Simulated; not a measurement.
## Structure search: one Hf4N2O candidate

The calculation used DFT PBE, scalar-relativistic, plane waves, PAW. Cutoff 420 eV, Gaussian smearing, Γ-centred meshes. Cell and atoms relax first on a coarse mesh, the cell is then made exact in the group found at 0.06 to 0.08 Å, and last on a converged mesh; the steps can't lower the symmetry of their start. No spin polarisation.

The guess for Hf4N2O was proposed by analogy with related compounds (I4/mmm, No. 139). Its size is a guess.

```yaml
crystal:
  lattice:
    - [-2.34000, 2.34000, 4.70000]
    - [2.34000, -2.34000, 4.70000]
    - [2.34000, 2.34000, -4.70000]
  atoms:
    - { symbol: Hf, position: [0.76000, 0.76000, 0.00000] }
    - { symbol: Hf, position: [0.24000, 0.24000, 0.00000] }
    - { symbol: Hf, position: [0.50000, 0.00000, 0.50000] }
    - { symbol: Hf, position: [0.00000, 0.50000, 0.50000] }
    - { symbol: N, position: [0.25000, 0.75000, 0.50000] }
    - { symbol: N, position: [0.75000, 0.25000, 0.50000] }
    - { symbol: O, position: [0.00000, 0.00000, 0.00000] }
```

Formation energies are uncorrected and refer to the elements' standard structures at the same level (N₂, O₂ as molecules).

Question: Describe the relaxed structure.

Answer: The symmetry stays I4/mmm (No. 139). The volume per atom shrinks by 9.1 %, from 14.7 to 13.4 Å³. The shortest distance goes from 2.26 Å (Hf–O) to 2.24 Å (Hf–N). Conventional cell: a = 4.572 Å, c = 8.947 Å. Hf on a site of symmetry 4mm is surrounded by 4 N at 2.29 Å, 1 O at 2.31 Å and 12 Hf at 3.15–3.25 Å; around Hf on a site of symmetry mmm lie 2 N at 2.24 Å, 2 O at 2.29 Å and 12 Hf at 3.15–3.25 Å; N has 6 Hf at 2.24–2.29 Å; O is surrounded by 6 Hf at 2.29–2.31 Å.

```yaml
crystal:
  lattice:
    - [-2.28615, 2.28615, 4.47346]
    - [2.28615, -2.28615, 4.47346]
    - [2.28615, 2.28615, -4.47346]
  atoms:
    - { symbol: Hf, position: [0.74209, 0.74209, 0.00000] }
    - { symbol: Hf, position: [0.25791, 0.25791, 0.00000] }
    - { symbol: Hf, position: [0.50000, 0.00000, 0.50000] }
    - { symbol: Hf, position: [0.00000, 0.50000, 0.50000] }
    - { symbol: N, position: [0.25000, 0.75000, 0.50000] }
    - { symbol: N, position: [0.75000, 0.25000, 0.50000] }
    - { symbol: O, position: [0.00000, 0.00000, 0.00000] }
```

Question: How does it come out in energy, and is it a metal?

Answer:

| Item | Value |
| --- | --- |
| Energy over the elements | −1.60 eV/atom |
| Gap on the 10×10×10 mesh of the 7-atom cell | 0 eV (a metal) |

The last run used Gaussian smearing of 0.10 eV. These runs have no spin–orbit coupling, which can matter for Hf. Symmetry constrained the relaxation, so the result can be a saddle point. Another cell of the same search, in P-3m1, lies 21 meV/atom lower, so this cell isn't the stable form at this level.

Cost: 3 of the runs behind this (PBE cell relaxation; inputs of 7 atoms) took 62 s to 4.5 min of wall time each, on one thread of Arm Neoverse V1. Launch command: `dft run input.yaml --threads 1 --pin off --max-ram 2560MiB --backend cpu --events-out ev --progress --plain --runs-dir out`. The hosts were shared with other jobs. The program was a development build.
